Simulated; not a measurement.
MgZn2O3: computed properties

The calculation used an electronic-structure code, DFT PBE, scalar-relativistic, plane waves, PAW.

Settings: cutoff 420 eV, Γ-centred mesh 12×12×12 on the computed 6-atom cell, Gaussian smearing of 0.02 eV; no spin polarisation.

The structure is relaxed at this level of theory with its symmetry kept, and needn't be the ground state of this composition.

Space group I-4m2 (No. 119). a = 3.275 Å, b = 3.275 Å, c = 13.726 Å, α = 90.00°, β = 90.00°, γ = 90.00°
```csv
atom,site,symmetry,x,y,z
Mg,2b,-4m2,0.5000,0.5000,0.0000
Zn,4e,2mm.,0.5000,0.5000,0.3339
O,4f,2mm.,0.5000,0.0000,0.4182
O,2c,-4m2,0.0000,0.5000,0.2500
```

| Quantity | Value |
| --- | --- |
| Space group | I-4m2 (No. 119) |
| Volume per atom | 12.27 Å³ |
| Formation energy from the elements' standard states (uncorrected) | -1.814 eV/atom |
| Kohn–Sham band gap | 1.41 eV |
| Orbital (Löwdin) character of the top 1 eV of the valence band | O 2p 78 %, Zn 3d 19 % |
| Orbital (Löwdin) character of the lowest 1 eV of the conduction band | Zn 4s 41 %, O 2s 22 %, O 2p 18 %, Mg 3s 17 % |
| Bader charge by site (e) | Mg (1 in the cell) 1.71, Zn (2 in the cell) 1.19, O (2 in the cell) -1.44, O (1 in the cell) -1.21 |

The cell was found from a structure generator's guess, not taken from experiment. Kohn–Sham gaps at this level usually fall short of measured ones. Löwdin shares on free-atom orbitals overweight diffuse shells in the empty bands.

Wall times with 6 atoms in the input, where recorded: PBE single point, 7.2 min; PBE cell relaxation, 8.3 min. They ran on one thread of Intel Xeon at 2.5 GHz (Skylake/Cascade Lake). Launch command: `dft run input.yaml --threads 1 --pin off --max-ram 2560MiB --backend cpu --events-out ev --progress --plain --runs-dir out`. Each time covers all that its run computed. The hosts were shared, so the times are rough. The program was a development build.
